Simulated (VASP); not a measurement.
Runs of VASP 6.6.1 on TiSe. The structure is cubic, space group Pm-3m (No. 221). The conventional cell has a = 3.403 Å, b = 3.403 Å, c = 3.403 Å, α = 90.00°, β = 90.00°, γ = 90.00°. Ti (site symmetry m-3m) has 8 Se at 2.95 Å as nearest neighbours. Se (site symmetry m-3m) is surrounded by 8 Ti at 2.95 Å. The cell comes from a database or a generator and needn't be the stable form of this composition.

```tsv
level	spin	U	fixed moment (μB)	gap on the mesh (eV)	pressure (GPa)	moment (μB)
PBE	collinear, ferromagnetic start	-	-	none	-14.0	0.00
PBE+U	collinear, random start	Ti d U = 3 eV	-	none	(a)	0.11
PBE	collinear, ferromagnetic start	-	2	-	-8.4	2.00
PBE	collinear, random start	-	-	none	-14.0	0.00
```

Alike in all rows: task single point; potentials or basis VASP PAW PBE potentials, release 64 (Ti_sv, Se); cell as given; k mesh 6 × 6 × 6; cutoff (eV) 520; smearing gaussian 0.05 eV.

Estimate the missing entries.

(a) -11.3.

Caveats: the total moment is fixed, so each spin has its own Fermi level (some runs).

A k mesh can miss the band edges, and the runs leave out spin-orbit coupling on Se.

A gap of «none» marks a metal or a gap under the smearing width.

Wall times with 2 atoms in the input: PBE single point (3 runs), 21 to 68 s each; PBE+U single point, 72 s. They ran on one MPI rank of AMD EPYC 9R45 (Zen 5). Launch command: `mpirun -np 1 vasp_std > vasp.out`. The times give a sense of scale, and aren't a controlled comparison. The hosts were shared with other jobs, which can slow a run.
